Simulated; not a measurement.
# Replacing Y by La in YSi2

```xyz
6
Lattice="0.0000 4.2305 0.0000 4.2305 0.0000 0.0000 2.1152 2.1152 -6.7084" Properties=species:S:1:pos:R:3 pbc="T T T"
Y     0.0000    0.0000    0.0000
Y     2.1152    4.2305   -3.3542
Si    2.1152    2.1152   -1.1538
Si    4.2305    2.1152   -4.5080
Si    4.2305    2.1152   -2.2003
Si    4.2305    4.2305   -5.5545
```

Computed with plane-wave PAW DFT: PBE, 420 eV cutoff, 8×8×8 Γ-centred mesh, fermi-dirac occupations of width 0.100 eV. Spin: none. Single points at fixed atoms.

Now every Y is replaced by La on the same fractional sites, and the cell goes from 20.01 to 21.14 Å³ an atom (a = 4.308 Å, b = 4.308 Å, c = 7.480 Å, α = 73.26°, β = 73.26°, γ = 90.00°; 8×8×8 Γ-centred mesh, fermi-dirac occupations of width 0.100 eV).

Give the results for both cells and read them.

The runs give:

```json
{"quantity": "pressure (GPa)", "YSi2": "-1.8", "LaSi2": "2.6"}
{"quantity": "formation energy (eV/atom)", "YSi2": "-0.533", "LaSi2": "-0.659"}
```

Mean Bader charges in e: Y +1.55 becomes La +1.31; Si -0.77 → -0.65. La is less electronegative than Y (Pauling 1.10 against 1.22); its site ends 0.24 e more negative, though valence and size count here beside electronegativity; the Si atoms balance it. Neither shows a clear gap on its mesh. At these unrelaxed cells the formation energy of LaSi2 is the lower, by 0.13 eV an atom.

Origins: YSi2, a known structure type with other elements put in, at an estimated volume; LaSi2, a known structure type with other elements put in, at an estimated volume. An invented cell need not be a known compound.

Caveats: atoms and cells are not relaxed; pressure is positive in compression; a dash marks a value that doesn't apply or isn't given.

Time and hardware: of two timed runs behind this (inputs of 6 atoms), the shorter needed 54 s of wall time and the longer 2.3 min, on one thread (processor not recorded). The program was a development build.
